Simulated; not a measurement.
Suppose ZnO takes space group I4/mcm (No. 140), with Zn on 8h; O on 8h. Recipe of this trial structure of ZnO: 5-connected net, two elements alternating.

Method: DFT PBE, scalar-relativistic, plane waves, PAW. Cutoff 420 eV, Γ-centred mesh, Gaussian smearing, no spin polarisation.

The zero of energy is the elements' standard structures at the same level (O₂ as a molecule); no fitted shifts are applied.

Question: Give the relaxed lattice parameters and positions.

Answer:

Space group I4/mcm (No. 140). a = 6.835 Å, b = 6.835 Å, c = 4.526 Å, α = 90.00°, β = 90.00°, γ = 90.00°
| atom | site | symmetry | x | y | z |
| --- | --- | --- | --- | --- | --- |
| Zn | 8h | m.2m | 0.8497 | 0.3497 | 0.0000 |
| O | 8h | m.2m | 0.1484 | 0.3516 | 0.0000 |

Around Zn lie 3 O at 1.95–2.04 Å and 2 O at 2.26 Å; O has 3 Zn at 1.95–2.04 Å and 2 Zn at 2.26 Å. Another local minimum with the same sites may exist.

Question: And its energy and gap?

Answer: The formation energy is −1.285 eV/atom and the gap on the 8×8×8 mesh of the 8-atom cell is 0.86 eV. A negative formation energy is needed for stability but isn't enough: competing phases decide.

The last run used Gaussian smearing of 0.02 eV. Kohn–Sham gaps at this level usually fall short of measured ones. A later test with randomly moved atoms led to a structure 67 meV/atom lower, so this end is a saddle point or a shallow minimum.

Wall-clock times with 8 atoms in the input, where recorded: PBE single point, 5.7 s; PBE cell relaxation (2 runs), 1.7 to 1.9 min each. They ran on one thread of Arm Neoverse V2. Launch command: `dft run input.yaml --threads 1 --pin off --max-ram 2560MiB --backend cpu --events-out ev --progress --plain --runs-dir out`. Each time covers all that its run computed. The hosts were shared with other jobs. The program was a development build.
